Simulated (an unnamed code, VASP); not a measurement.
**Two plane-wave programs on Ag**

Contents of INCAR:

```
SYSTEM = Ag
PREC     = Accurate       ! precision mode
ENCUT    = 600            ! plane-wave cutoff, eV
EDIFF    = 1E-6           ! SCF threshold, eV
ISMEAR   = 0              ! smearing method
SIGMA    = 0.1            ! smearing width, eV
LREAL    = .FALSE.        ! projectors in reciprocal space
LASPH    = .TRUE.         ! aspherical terms in the spheres
NELM     = 100            ! most SCF steps
ALGO     = Fast           ! electronic algorithm
ISIF     = 3              ! what is computed and relaxed
LWAVE    = .FALSE.        ! write WAVECAR
LCHARG   = .FALSE.        ! write CHGCAR
GGA      = PS             ! functional
IBRION   = 2              ! ionic algorithm
NSW      = 90             ! ionic steps
EDIFFG   = -0.04          ! ionic threshold
```

Contents of KPOINTS:

```
Automatic mesh
0
G
  3 3 3
  0 0 0
```

The input POSCAR:

```
Ag
1.0
    3.3483639572      1.9331788321      5.7103071315
   -3.3483639572      1.9331788321      5.7103071315
    0.0000000000     -3.8663576640      5.7103071315
Ag
12
Direct
    0.0101900000      0.6536100000      0.0101900000
    0.0101900000      0.0101900000      0.6536100000
    0.6536100000      0.0101900000      0.0101900000
    0.9898100000      0.3463900000      0.9898100000
    0.3463900000      0.9898100000      0.9898100000
    0.9898100000      0.9898100000      0.3463900000
    0.2211800000      0.6306000000      0.2211800000
    0.2211800000      0.2211800000      0.6306000000
    0.6306000000      0.2211800000      0.2211800000
    0.7788200000      0.3694000000      0.7788200000
    0.3694000000      0.7788200000      0.7788200000
    0.7788200000      0.7788200000      0.3694000000
```

Input for the unnamed code:

```yaml
crystal:
  lattice:
    - [3.3483639572, 1.9331788321, 5.7103071315]
    - [-3.3483639572, 1.9331788321, 5.7103071315]
    - [0.0, -3.866357664, 5.7103071315]
  atoms:
    - { symbol: Ag, position: [0.01019, 0.65361, 0.01019] }
    - { symbol: Ag, position: [0.01019, 0.01019, 0.65361] }
    - { symbol: Ag, position: [0.65361, 0.01019, 0.01019] }
    - { symbol: Ag, position: [0.98981, 0.34639, 0.98981] }
    - { symbol: Ag, position: [0.34639, 0.98981, 0.98981] }
    - { symbol: Ag, position: [0.98981, 0.98981, 0.34639] }
    - { symbol: Ag, position: [0.22118, 0.6306, 0.22118] }
    - { symbol: Ag, position: [0.22118, 0.22118, 0.6306] }
    - { symbol: Ag, position: [0.6306, 0.22118, 0.22118] }
    - { symbol: Ag, position: [0.77882, 0.3694, 0.77882] }
    - { symbol: Ag, position: [0.3694, 0.77882, 0.77882] }
    - { symbol: Ag, position: [0.77882, 0.77882, 0.3694] }
basis:
  ecutwfc: 420
kpoints:
  mp_grid: { grid: [3, 3, 3] }
hamiltonian:
  xc: pbesol
scf:
  occupations: { method: gaussian, width: 0.1 }
  lower_state_search: "off"
output:
  forces: true
  stress: true
  eigenvalues: true
relax:
  adjacent_minimum: "off"
  f_tol: 0.04
  max_steps: 70
  cell: { stress_tol: 0.4 }
```

Alike in both runs: task relaxation of cell and atoms; functional PBEsol; k mesh 3 × 3 × 3; occupations gaussian, width 0.1 eV; no spin polarisation.

|  | VASP | unnamed code |
| --- | --- | --- |
| version | VASP 6.6.1 | unnamed code |
| potentials or method | VASP PAW PBE potentials, release 64 (Ag) | scalar-relativistic, plane waves, PAW |
| plane-wave cutoff (eV) | 600 | 420 |
| valence electrons in the cell | 132 | 228 |

VASP gave:

| Item | Value |
| --- | --- |
| gap on the k mesh at the Fermi level, each at its own relaxed structure (eV) | none |
| relaxed volume (Å³/atom) | 24.12 |
| relaxed cell length with the largest relative difference (Å) | 7.703 |
| energy change over the relaxation (meV/atom) | -759 |

Problem. Estimate the unnamed code's values.

Solution. gap on the k mesh at the Fermi level, each at its own relaxed structure (eV): none; relaxed volume (Å³/atom): 24.13; relaxed cell length with the largest relative difference (Å): 7.709; energy change over the relaxation (meV/atom): -773.

A gap of «none» marks a metal or a gap that the smearing closes. The two sets of potentials don't hold the same shells in valence.

Caveats: the k mesh is coarse (spacing up to 0.38 Å⁻¹), so the values aren't converged; the volume moved by over 15 %; the PAW data sets were made with another functional, which shifts forces and pressure a little (VASP).
